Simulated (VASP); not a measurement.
# NaF in VASP: relaxation of the atoms with PBE

Aim: the relaxation of the atoms of NaF with PBE.

All numbers are computed with VASP 6.6.1; they aren't measurements. Logs are shortened: lines on timing, memory, paths and dates and some standing lists are left out, and cuts for length are marked.

### Step 1. The structure

The cell holds a slab with vacuum, 8 atoms: a = 3.274 Å, b = 3.274 Å, c = 20.945 Å, α = 90.00°, β = 90.00°, γ = 90.00°.

The cell was built by a generator and needn't be a form met in nature.

### Step 2. Relaxation of the atoms, PBE

Contents of INCAR:

```
SYSTEM = NaF
PREC = Accurate ; ENCUT = 520
EDIFF = 1E-6 ; ISMEAR = 0
SIGMA = 0.03 ; LREAL = .False.
LASPH = .True. ; NELM = 120
ALGO = Normal ; ISIF = 2
LWAVE = .False. ; LCHARG = .False.
LDIPOL = .True. ; IDIPOL = 3
DIPOL = 0.5 0.5 0.500 ; GGA = PE
IBRION = 2 ; NSW = 90
EDIFFG = -0.01 ; KPAR = 2
```

Contents of KPOINTS:

```
regular mesh
0
Gamma
  8 8 1
  0 0 0
```

Contents of POSCAR:

```
NaF
1.0
    3.2739044000      0.0000000000      0.0000000000
    0.0000000000      3.2739044000      0.0000000000
    0.0000000000      0.0000000000     20.9450000000
Na F
4 4
Direct
    0.0000000000      0.0000000000      0.3342086400
    0.5000000000      0.5000000000      0.4447362100
    0.0000000000      0.0000000000      0.5552637900
    0.5000000000      0.5000000000      0.6657913600
    0.5000000000      0.5000000000      0.3342086400
    0.0000000000      0.0000000000      0.4447362100
    0.5000000000      0.5000000000      0.5552637900
    0.0000000000      0.0000000000      0.6657913600
```

Potentials or basis: VASP PAW PBE potentials, release 64 (Na_pv, F).

The run is started by

```bash
> cat potpaw_PBE.64/Na_pv/POTCAR potpaw_PBE.64/F/POTCAR > POTCAR
> mpirun -np 2 vasp_std > vasp.out
```

OUTCAR:

```text
SYSTEM = NaF
   PREC = Accurate
   ENCUT = 520
   EDIFF = 1E-6
   ISMEAR = 0
   LREAL = .False.
   LASPH = .True.
   NELM = 120
   ISIF = 2
   GGA = PE
   IBRION = 2
   NSW = 90
   EDIFFG = -0.01

 ion  position               nearest neighbor table
   1  0.000  0.000  0.334-   6 2.31   5 2.32   5 2.32   5 2.32   5 2.32
   2  0.500  0.500  0.445-   5 2.31   6 2.32   6 2.32   6 2.32   6 2.32   7 2.32
   3  0.000  0.000  0.555-   8 2.31   7 2.32   7 2.32   7 2.32   7 2.32   6 2.32
   4  0.500  0.500  0.666-   7 2.31   8 2.32   8 2.32   8 2.32   8 2.32
   5  0.500  0.500  0.334-   2 2.31   1 2.32   1 2.32   1 2.32   1 2.32
   6  0.000  0.000  0.445-   1 2.31   2 2.32   2 2.32   2 2.32   2 2.32   3 2.32
   7  0.500  0.500  0.555-   4 2.31   3 2.32   3 2.32   3 2.32   3 2.32   2 2.32
   8  0.000  0.000  0.666-   3 2.31   4 2.32   4 2.32   4 2.32   4 2.32

  LATTYP: Found a simple tetragonal cell.
 ALAT       =     3.2739044000
 C/A-ratio  =     6.3975600509

  Lattice vectors:

 A1 = (   3.2739044000,   0.0000000000,   0.0000000000)
 A2 = (   0.0000000000,   3.2739044000,   0.0000000000)
 A3 = (   0.0000000000,   0.0000000000,  20.9450000000)

Analysis of symmetry for initial positions (statically):
=====================================================================
 Subroutine PRICEL returns:
 Original cell was already a primitive cell.

 Routine SETGRP: Setting up the symmetry group for a
 simple tetragonal supercell.

 Subroutine GETGRP returns: Found 16 space group operations
 (whereof  8 operations were pure point group operations)
 out of a pool of 16 trial point group operations.

The static configuration has the point symmetry C_4v.
 The point group associated with its full space group is D_4h.

Analysis of symmetry for dynamics (positions and initial velocities):
=====================================================================
 Subroutine PRICEL returns:
 Original cell was already a primitive cell.

 Routine SETGRP: Setting up the symmetry group for a
 simple tetragonal supercell.

 Subroutine GETGRP returns: Found 16 space group operations
 (whereof  8 operations were pure point group operations)
 out of a pool of 16 trial point group operations.

The dynamic configuration has the point symmetry C_4v.
 The point group associated with its full space group is D_4h.

 Subroutine INISYM returns: Found 16 space group operations
 (whereof  8 operations are pure point group operations),
 and found     1 'primitive' translations

----------------------------------------------------------------------------------------

                                     Primitive cell

  volume of cell :     224.4979

  direct lattice vectors                    reciprocal lattice vectors
     3.273904400  0.000000000  0.000000000     0.305445694  0.000000000  0.000000000
     0.000000000  3.273904400  0.000000000     0.000000000  0.305445694  0.000000000
     0.000000000  0.000000000 20.945000000     0.000000000  0.000000000  0.047744092

  length of vectors
     3.273904400  3.273904400 20.945000000     0.305445694  0.305445694  0.047744092

  position of ions in fractional coordinates (direct lattice)
     0.000000000  0.000000000  0.334208640
     0.500000000  0.500000000  0.444736210
     0.000000000  0.000000000  0.555263790
     0.500000000  0.500000000  0.665791360
     0.500000000  0.500000000  0.334208640
     0.000000000  0.000000000  0.444736210
     0.500000000  0.500000000  0.555263790
     0.000000000  0.000000000  0.665791360

  ion indices of the primitive-cell ions
   primitive index   ion index
                 1           1
                 2           2
                 3           3
                 4           4
                 5           5
[... 45 lines left out ...]
  0.500000  0.375000  0.000000      4.000000
  0.500000  0.500000  0.000000      1.000000
   k-points           NKPTS =     15   k-points in BZ     NKDIM =     15   number of bands    NBANDS=     33
   number of dos      NEDOS =    301   number of ions     NIONS =      8
   total plane-waves  NPLWV =  92160
   dimension x,y,z NGX =    24 NGY =   24 NGZ =  160
   dimension x,y,z NGXF=    48 NGYF=   48 NGZF=  320
   ions per type =               4   4
   NGX,Y,Z   is equivalent  to a cutoff of  12.19, 12.19, 12.70 a.u.
   NGXF,Y,Z  is equivalent  to a cutoff of  24.37, 24.37, 25.40 a.u.
 SYSTEM =  NaF
   PREC   = accura    normal or accurate (medium, high low for compatibility)
   ISTART =      0    job   : 0-new  1-cont  2-samecut
   ICHARG =      2    charge: 1-file 2-atom 10-const
   ISPIN  =      1    spin polarized calculation?
   LNONCOLLINEAR =      F non collinear calculations
   LSORBIT =      F    spin-orbit coupling
   LASPH  =      T    aspherical Exc in radial PAW
   ENCUT  =  520.0 eV  38.22 Ry    6.18 a.u.   6.09  6.09 38.94*2*pi/ulx,y,z
   NELM   =    120;   NELMIN=  2; NELMDL= -5     # of ELM steps
   EDIFF  = 0.1E-05   stopping-criterion for ELM
   LREAL  =      F    real-space projection
   EDIFFG = -.1E-01   stopping-criterion for IOM
   NSW    =     90    number of steps for IOM
   IBRION =      2    ionic relax: 0-MD 1-quasi-New 2-CG
   NFREE  =      1    steps in history (QN), initial steepest desc. (CG)
   ISIF   =      2    stress and relaxation
   ISYM   =      2    0-nonsym 1-usesym 2-fastsym
   POTIM  = 0.5000    time-step for ionic-motion
   TEBEG  =    0.0;   TEEND  =   0.0 temperature during run
   PSTRESS=    0.0 pullay stress
   NELECT =      56.0000    total number of electrons
   NUPDOWN=      -1.0000    fix difference up-down
   EMIN   =  10.00;   EMAX   =-10.00  energy-range for DOS
   EFERMI =   0.00;   METHOD = LEGACY
   ISMEAR =     0;   SIGMA  =   0.03  broadening in eV -4-tet -1-fermi 0-gaus
   EFERMI_NEDOS =   21; number of points for ismear=-14 and -15
   IALGO  =     38    algorithm
   IMIX   =      4    mixing-type and parameters
     AMIX     =   0.40;   BMIX     =  1.00
     AMIX_MAG =   1.60;   BMIX_MAG =  1.00
  volume/ion in A,a.u.               =      28.06       189.37
  Fermi-wavevector in a.u.,A,eV,Ry     =   1.030544  1.947447 14.449684  1.062022
  Thomas-Fermi vector in A             =   2.164648
   LORBIT       =      0    0 simple, 1 ext, 2 COOP (PROOUT), +10 PAW based schemes
   GGA     = PE    functional components
   LHFCALC =     F    Hartree Fock is set to
   AEXX    =    0.0000 exact exchange contribution
   IVDW    =     0    specifies the selected vdW correction
   LEPSILON=     F    determine dielectric tensor
   LRPA    =     F    only Hartree local field effects (RPA)
 conjugate gradient relaxation of ions
 non-spin polarized calculation
 Gauss-broadening in eV      SIGMA  =   0.03
  energy-cutoff  :      520.00
  volume of cell :      224.50
 maximum number of plane-waves:      6096
   NGX = 13   NGY = 13   NGZ = 77

--------------------------------------- Ionic step        1  -------------------------------------------

 number of electron      55.9999981 magnetization

 Free energy of the ion-electron system (eV)
  ---------------------------------------------------
  ext. energy  EPLUGINS =         0.00000000
  ---------------------------------------------------
  free energy    TOTEN  =       -33.90369369 eV

  energy without entropy =      -33.90369369  energy(sigma->0) =      -33.90369369

------------------------ aborting loop because EDIFF is reached ----------------------------------------

  FORCE on cell =-STRESS in cart. coord.  units (eV):
  Direction    XX          YY          ZZ          XY          YZ          ZX
  --------------------------------------------------------------------------------------
  -------------------------------------------------------------------------------------
  Total        0.1683298      0.1683298      0.8857589      0.0000000     -0.0000000      0.0000000
  in kB        1.2013217      1.2013217      6.3214072      0.0000000     -0.0000000      0.0000000
  external PRESSURE =       2.9080168 kB  Pullay stress =       0.0000000 kB
[... 107 lines left out ...]
  FREE ENERGIE OF THE ION-ELECTRON SYSTEM (eV)
  ---------------------------------------------------
  free  energy   TOTEN  =       -33.9089066289 eV

  energy  without entropy=      -33.9089066289  energy(sigma->0) =      -33.90890663

[... ionic steps 4 to 7 ...]

--------------------------------------- Ionic step        8  -------------------------------------------

 number of electron      55.9999978 magnetization

------------------------ aborting loop because EDIFF is reached ----------------------------------------
[... 31 lines left out ...]
  FREE ENERGIE OF THE ION-ELECTRON SYSTEM (eV)
  ---------------------------------------------------
  free  energy   TOTEN  =       -33.9145090026 eV

  energy  without entropy=      -33.9145090026  energy(sigma->0) =      -33.91450900

 dipolmoment           0.000000      0.000000      0.000000 electrons x Angstroem

--------------------------------------- Ionic step        9  -------------------------------------------

 number of electron      55.9999979 magnetization

------------------------ aborting loop because EDIFF is reached ----------------------------------------
[... 37 lines left out ...]
--------------------------------------- Ionic step       10  -------------------------------------------

 number of electron      55.9999980 magnetization

 dipolmoment           0.000000      0.000000     -0.000000 electrons x Angstroem

 Free energy of the ion-electron system (eV)
  ---------------------------------------------------
  ext. energy  EPLUGINS =         0.00000000
  ---------------------------------------------------
  free energy    TOTEN  =       -33.91724958 eV

  energy without entropy =      -33.91724958  energy(sigma->0) =      -33.91724958

 E-fermi :  -4.5065     XC(G=0):  -4.6082

 val. band max:       -4.6792906460   @ k =   0.0000   0.0000   0.0000
 cond. band min:       0.9901850573   @ k =   0.0000   0.0000   0.0000
 fundamental gap:      5.6694757033
 Fermi energy:        -4.5064716950

 k-point     1 :       0.0000    0.0000    0.0000
  band No.  band energies     occupation
      1     -24.2458      2.00000
      2     -24.2435      2.00000
      3     -24.0155      2.00000
      4     -24.0084      2.00000
      5     -24.0084      2.00000
      6     -24.0083      2.00000
[... 529 lines left out ...]
     32       7.8541      0.00000
     33       7.8765      0.00000

------------------------ aborting loop because EDIFF is reached ----------------------------------------

 vacuum level on the upper side and lower side of the slab       (xc-potential included)        -0.204        -0.204

  FORCE on cell =-STRESS in cart. coord.  units (eV):
  Direction    XX          YY          ZZ          XY          YZ          ZX
  --------------------------------------------------------------------------------------
  -------------------------------------------------------------------------------------
  Total       -0.0682302     -0.0682302     -0.1678300      0.0000000      0.0000000     -0.0000000
  in kB       -0.4869396     -0.4869396     -1.1977546      0.0000000      0.0000000     -0.0000000
  external PRESSURE =      -0.7238779 kB  Pullay stress =       0.0000000 kB
[... 23 lines left out ...]
  FREE ENERGIE OF THE ION-ELECTRON SYSTEM (eV)
  ---------------------------------------------------
  free  energy   TOTEN  =       -33.9172495826 eV

  energy  without entropy=      -33.9172495826  energy(sigma->0) =      -33.91724958

 reached required accuracy - stopping structural energy minimisation

 vacuum level on the upper side and lower side of the slab         2.000         2.000
```

Wall time 6.1 min (2 MPI ranks of Intel Xeon Platinum 8488C (Sapphire Rapids), shared host); peak memory 0.32 GiB.

What came out:

```
Free energy                  : -33.9172 eV
Energy gained by relaxing    : 1.7 meV/atom
Ionic steps                  : 10
Largest force after relaxing : 0.005 eV/Å
Band gap on the k mesh       : 5.67 eV, direct
```

Forces in eV/Å, atoms in the order of the input:
```
Na   0.000  0.000  0.001
Na   0.000  0.000 -0.005
Na   0.000  0.000  0.005
Na   0.000  0.000 -0.001
F    0.000  0.000  0.001
F    0.000  0.000  0.000
F    0.000  0.000  0.000
F    0.000  0.000 -0.001
```

The path:
```tsv
step	energy change (eV)	largest force (eV/Å)	pressure (GPa)
1	0.0000	0.1554	0.29
2	-0.0021	0.1250	0.28
3	-0.0052	0.0873	0.23
4	-0.0053	0.0985	0.22
5	-0.0072	0.0844	0.18
6	-0.0102	0.0562	0.09
7	-0.0089	0.1455	-0.07
8	-0.0108	0.0904	0.03
9	-0.0128	0.0477	-0.02
10	-0.0136	0.0047	-0.07
```

Final structure:
```
Na F
1.0
     3.27390    0.00000    0.00000
     0.00000    3.27390    0.00000
     0.00000    0.00000   20.94500
Na F
4 4
Direct
  0.00000 0.00000 0.33100
  0.50000 0.50000 0.44332
  0.00000 0.00000 0.55668
  0.50000 0.50000 0.66900
  0.50000 0.50000 0.32984
  0.00000 0.00000 0.44349
  0.50000 0.50000 0.55651
  0.00000 0.00000 0.67016
```
